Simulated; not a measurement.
Which arrangement of a defect in cubic perovskite KTaO3 is lowest?

Calculated with an electronic-structure code (density functional theory, PAW, plane waves); no spin–orbit coupling unless a column names it. Supercell K8Ta8O24F, charge −1, a = 7.971 Å, b = 7.971 Å, c = 7.971 Å, α = 90.00°, β = 90.00°, γ = 90.00°, the single k point (¼, ¼, ¼) without its symmetry partners. All starts hold the same atoms, so total energies compare directly. Each was relaxed with PBEsol in a fixed cell; other functionals are single points on PBEsol atoms.

Starts (places in fractions of the cell):
- start 1: F started at a second open point at (0.500, 0.750, 0.500)
- start 2: F started in the widest void at (0.250, 0.500, 0.500)
- start 3: an added F started as a split pair with an O atom at (0.250, 0.250, 0.500)
- start 4: F started on an O site and O started in the widest void, 1.99 Å apart on the ideal sites at (0.250, 0.250, 0.500; 1.000, 0.250, 0.500)
- start 5: an added F started as a split pair with a Ta atom at (0.250, 0.250, 0.250)
- start 6: F started midway between two neighbours at (0.375, 0.375, 0.500)

Q: Which start is likely to end lowest, and by about how much?

A: PBEsol: start 1, start 2, start 3, start 4, start 6 (one structure), by 0.08 eV over the next; r²SCAN: start 1, start 2, start 3, start 4, start 6 (one structure), by 0.08 eV over the next; HSE06: start 1, start 2, start 3, start 4, start 6 (one structure), by 0.06 eV over the next.

```csv
start,PBEsol energy above the lowest (eV),r²SCAN energy above the lowest (eV),HSE06 energy above the lowest (eV),"moment (μB; PBEsol, HSE06)",nearest atoms at the end (Å)
start 1,0.00,0.00,0.00,0 (no spin),"Ta 2.10, O 2.14, O 2.27, K 2.32"
start 2,0.00,0.00,0.00,0 (no spin),"Ta 2.10, O 2.14, O 2.27, K 2.33"
start 3,0.00,0.00,0.00,0 (no spin),"Ta 2.11, O 2.15, O 2.27, K 2.33"
start 4,0.00,0.00,0.00,0 (no spin),"Ta 2.10, O 2.14, O 2.27, K 2.33"
start 5,0.08,0.08,0.06,0 (no spin),"Ta 2.00, O 2.18, O 2.18, K 2.29"
start 6,0.00,0.00,0.00,0 (no spin),"Ta 2.11, O 2.14, O 2.27, K 2.33"
```

The functionals agree on the lowest. By HSE06 the Boltzmann weight of the second against the lowest is about 0.5 at 1000 K, before site counts and vibrations. In start 5 an atom moved over 1.2 Å, so the end is another structure than the start's name says.

Nearest atoms count from the first placed atom, else from the first vacant site. Each end is a point of small forces, not tested as a minimum, and a lower structure may exist that no start reached. The ideal cubic host may itself distort, and open points of one kind can be equal by symmetry.

Wall time of the runs with 41 atoms in the input: r2SCAN single point (6 runs), 15 s each on 7 threads; PBEsol relaxation (6 runs), 6.5 to 57 s each on 7 to 8 threads, plus one NVIDIA GB200 GPU for one of the runs; HSE06 single point (6 runs), 78 to 82 s each on 7 threads. They ran on 7 to 8 threads of Arm Neoverse V2, plus one NVIDIA GB200 GPU for one of the runs. Launch command of the longest: `dft run in.yaml --threads 7 --pin off --max-ram 13300MiB --runs-dir r --events-out ev --progress --plain`. Each time covers all that its run computed. The machines were shared with other jobs. The program was a development build.
